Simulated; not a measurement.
A single-point calculation of ZnSe (CsCl type) with the program, at the level HSE06. Cell and atoms come from a relaxation with r2SCAN.

```yaml
crystal:
  lattice:
    - [3.3251532678, 0.0, 0.0]
    - [0.0, 3.3251532678, 0.0]
    - [0.0, 0.0, 3.3251532678]
  atoms:
    - { symbol: Zn, position: [0.0, 0.0, 0.0] }
    - { symbol: Se, position: [0.5, 0.5, 0.5] }
kpoints:
  mp_grid: { grid: [6, 6, 6] }
hamiltonian:
  xc: hse06
scf:
  occupations: { method: fermi_dirac, width: 0.02 }
  n_extra_bands: 4
output:
  forces: true
  stress: true
  eigenvalues: true
```

Some lines of the output have been replaced by numbered gaps.
```
Functional definition: HSE06
Crystal: 2 atoms, lattice volume = 36.765 Å³
Basis set: ecut = 420 eV, 739 PW (Γ)
Bands: 18, of which v1, the nominal top of the filled ones, is band 14 counted from 1 (13 counted from 0)
Symmetry: 48 space group operations
Space group: Pm-3m (ITA 221)
k-points: 20 of 216
[warm-up without exact exchange]
SCF 1 converged in 7 iterations: F = -8787.873624 eV  dr2 = 4.67e-11
[exact exchange on]
Exchange kernel: α = 0.2500, screened, ω = 0.2079 Å⁻¹, Wigner–Seitz truncation, v(0) = 1045.2918 eV·Å³, q-mesh 6×6×6
SCF 2 stopped early in 5 iterations: F = -8789.207479 eV  dr2 = 5.19e-7
hybrid outer 1: dexx = +1.647e-2 eV, tail = 8.51e-5 eV
SCF 3 converged in 5 iterations: F = -8789.206998 eV  dr2 = 3.30e-9
hybrid outer 2: dexx = +1.282e-6 eV, tail = 3.62e-8 eV, Δε = 5.41e-3 eV
Free energy (F): -8789.206998 eV
Internal energy: -8789.204288 eV  (E = F + TS)
E sigma→0 (E₀):  -8789.205643 eV
Entropy (-TS):   -0.002710 eV (-1.355 meV/atom)
[1]
--- Stress (GPa, compression-positive) ---
       -0.190398       0.000000       0.000000
        0.000000      -0.190398       0.000000
        0.000000       0.000000      -0.190398
  P = ⅓ Tr σ = -0.1904 GPa (-1.904 kbar)
--- Band table (eV; the first three rows and the last of 20) ---
[2]
```

The rows of the band table are 0: (0, 0, 0) = Γ, 1: (0, 0, 1/6), 2: (0, 0, 1/3), 19: (-1/2, -1/2, -1/2) = R.

Question: Fill in the blanks. They hold the Fermi energy and the band table.

Answer:
```
[1]
Fermi energy:    10.309481 eV
[2]
  k-point 0: bands = […, 1.1764, 1.1764, 1.1764, 8.8255, 8.8255, 8.8255, 9.5879, 16.6121, 16.6121, 22.7974]
  k-point 1: bands = […, 1.1359, 1.1359, 1.1795, 6.0920, 9.1586, 9.1586, 11.4005, 16.9071, 18.1306, 21.1919]
  k-point 2: bands = […, 1.0583, 1.0583, 1.1859, 3.4915, 9.9572, 9.9572, 12.8953, 17.3787, 17.7256, 18.7896]
  k-point 19: bands = […, 0.7122, 1.3085, 1.3085, 6.9566, 6.9566, 6.9566, 11.6755, 11.6755, 11.6755, 12.2322]
```
Only the leading digits can be foreseen; the rest is this run's record.

HSE06 gives no gap: the lowest nominally empty band dips 1.04 eV below the top of the last filled one (its bottom at Γ, the top at M–Γ (0.33 of the way from M)), so the cell is a metal or semimetal at this level. (Only one starting filling was tried, which a hybrid may keep.) The gap is the least over the mesh and the extra points. The mean stress, -0.2 GPa, is small, and the program warns that its thresholds are loose for a hybrid's stress.

Run as `dft run input.yaml --threads 2 --pin off --max-ram 2211MiB --backend cpu --events-out ev --progress --plain --runs-dir out`. Wall time 19 s on 2 threads of Arm Neoverse V2 (shared host), load about 0.2 per core; peak host memory 1.4 GiB.

The cell comes from a prototype generator: it can be a known phase or a hypothetical one. Spin polarisation is off.

Spin-orbit coupling is left out.

Where bands overlap, v1 and c1 are numbered by the electron count and aren't everywhere filled or empty.

The meshes of the hybrids are coarse, so their gaps aren't converged to the digits shown.
